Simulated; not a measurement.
All numbers below come from an electronic-structure code, DFT PBE, scalar-relativistic, plane waves, PAW. Settings: cutoff 420 eV, Γ-centred meshes spaced at most about 0.3 Å⁻¹, and about 0.25 Å⁻¹ or finer for metals (2π included), Gaussian smearing. No spin polarisation in the final relaxations.

All energies are static (0 K, no zero-point motion). All come from trial cells, and lower structures may exist.

Problem. Which of these relaxed structures of LaY4F is the lowest in energy?
1. Space group P4/mmm (No. 123), tetragonal, a = 4.997 Å, c = 7.317 Å. La has 8 Y at 3.17 Å; Y is surrounded by 2 F at 3.02 Å, 2 La at 3.17 Å, 5 Y at 3.41–3.53 Å and 1 Y at 3.91 Å; around F lie 8 Y at 3.02 Å.
2. Space group P6/mmm (No. 191), hexagonal, a = 6.066 Å, c = 6.024 Å. La is surrounded by 2 F at 3.01 Å and 12 Y at 3.80 Å; Y has 2 Y at 2.93–3.10 Å, 3 Y at 3.50 Å, 3 La at 3.80 Å and 3 F at 3.83 Å; around F lie 2 La at 3.01 Å and 12 Y at 3.83 Å.
3. Space group P-6m2 (No. 187), hexagonal, a = 7.650 Å, c = 3.659 Å. La is surrounded by 2 La at 3.66 Å, 15 Y at 4.25–4.42 Å and 3 F at 4.42 Å; Y on a site of symmetry -6m2 has 6 Y at 3.09 Å and 2 Y at 3.66 Å; around Y on a site of symmetry mm2 lie 2 F at 2.65 Å, 2 Y at 3.09 Å, 2 Y at 3.33 Å, 2 Y at 3.66 Å and 4 La at 4.25 Å; F is surrounded by 6 Y at 2.65 Å.
4. Space group P4/mmm (No. 123), tetragonal, a = 6.794 Å, c = 4.977 Å. Around La lie 2 F at 2.49 Å and 8 Y at 3.51 Å; around Y lie 1 F at 2.48 Å, 2 Y at 3.29 Å, 2 Y at 3.51 Å and 2 La at 3.51 Å; around F lie 4 Y at 2.48 Å and 2 La at 2.49 Å.

Solution. 3. It has space group P-6m2 (No. 187); the next, 1, with space group P4/mmm (No. 123), lies 227 meV/atom higher. Counting La or Y atoms around F (for each partner element, those within 1.25 times its shortest distance or 1.15 times the sum of covalent radii, where it is the nearest in units of that sum or under 1.3; the shortest distance is added where it exceeds 1.18 times the sum of covalent radii), the lowest has F 6 and the next has F 8 from 3.0 Å.

A magnetic state wasn't ruled out in cells without spin, among them P-6m2, P6/mmm, P4/mmm at 38.3 Å³/atom. Cells relaxed within their symmetry can be saddle points. Some types were kept out of the candidates beforehand, so the set may lack a known form.

Run times: 4 of the runs behind this (PBE cell relaxation; inputs of 6 atoms) took 50 s to 2.5 min of wall time each, on one thread of Arm Neoverse V2. Launch command: `dft run input.yaml --threads 1 --pin off --max-ram 2560MiB --backend cpu --events-out ev --progress --plain --runs-dir out`. The hosts were shared with other jobs. The program was a development build.
